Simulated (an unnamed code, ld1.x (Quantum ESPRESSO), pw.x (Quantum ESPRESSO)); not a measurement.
From atom to crystal: ultrasoft potential for Se

| Item | Value |
| --- | --- |
| Element | selenium (Se) |
| Generator | ld1.x (Quantum ESPRESSO) 7.5 |
| Type | ultrasoft |
| Functional | PBE |
| Relativity | scalar-relativistic |
| Frozen core | [Ar] 3d10 |
| Valence charge | 6 |
| Reference configuration | 4s2 4p4 |
| Partial waves | 4s (bound): rcut 1.25, rcutus 1.55 bohr; 4s channel at 0.6 Ry: rcut 1.25, rcutus 1.55 bohr; 4p (bound): rcut 1.20, rcutus 1.55 bohr; 4p channel at 1.45 Ry: rcut 1.20, rcutus 1.55 bohr |
| Local potential | all-electron potential smoothed inside 1.40 bohr (lloc = -2) |
| Core correction | a·sin(br)/r model core inside 1.45 bohr |
| Augmentation charge | built from norm-conserving waves at rcut, not smoothed further |

Atomic tests: cutoffs needed: 15 Ry and 30 Ry (the cutoffs (Ry, on a coarse ladder) from which the occupation-weighted sum of valence levels, in a spherical-Bessel basis at the reference potential, stays within 10 and 1 mRy of its value at 400 Ry); ghost test: no extra level below or beside the all-electron valence levels (s, p, d, f tested) (spherical-Bessel basis up to 400 Ry, 20 bohr box); largest excitation error: -253 meV (all-electron minus pseudo) for 4s2 4p0, out of 7 test configurations.

Crystal test: bcc Se in pw.x 7.5, no spin, 13³ k-points, Fermi–Dirac smearing 0.01 Ry, cutoffs 40/600 Ry. The reference is all-electron LAPW (unnamed code) with the same functional, mesh and smearing; V0 and B0 come from Birch–Murnaghan fits to the pressures at five volumes. Errors are pseudo minus all-electron; Δ is the rms difference of the E(V) curves that follow from these fits, minima aligned, over ±6 % about the mean V0. Mesh and smearing are coarse, so the numbers serve the comparison and aren't converged zero-temperature values; the lattice is a test structure that the element need not adopt.

All-electron: a0 = 3.441 Å (V0 = 20.37 Å³/atom), B0 = 71.6 GPa.

**Question.** How far does the potential miss the all-electron equation of state?

**Answer.** mean pressure error (GPa): -8.78. The pressure does not cross zero within the volumes sampled, so no fit is given. This is a poor potential for the solid.

```tsv
V (Å³/atom)	P all-electron (GPa)	P pseudo (GPa)
19.197	4.87	-5.67
19.702	2.57	-7.00
20.207	0.57	-8.12
20.712	-1.16	-9.07
21.217	-2.66	-9.87
```

**Question.** At the middle volume, how do free energy and pressure move when the wave cutoff is lowered (ecutrho held at 600 Ry)?

**Answer.**

```csv
cutoff (Ry),shift of F (meV/atom),shift of P (GPa)
18,+33.8,-0.61
24,+15.3,-0.06
32,+5.3,-0.11
```

The run at the middle volume (84 k-points, 6 iterations) took about 6.2 s on one core of a shared host (Neoverse-V1, 32 threads, 247 GiB, load 42).
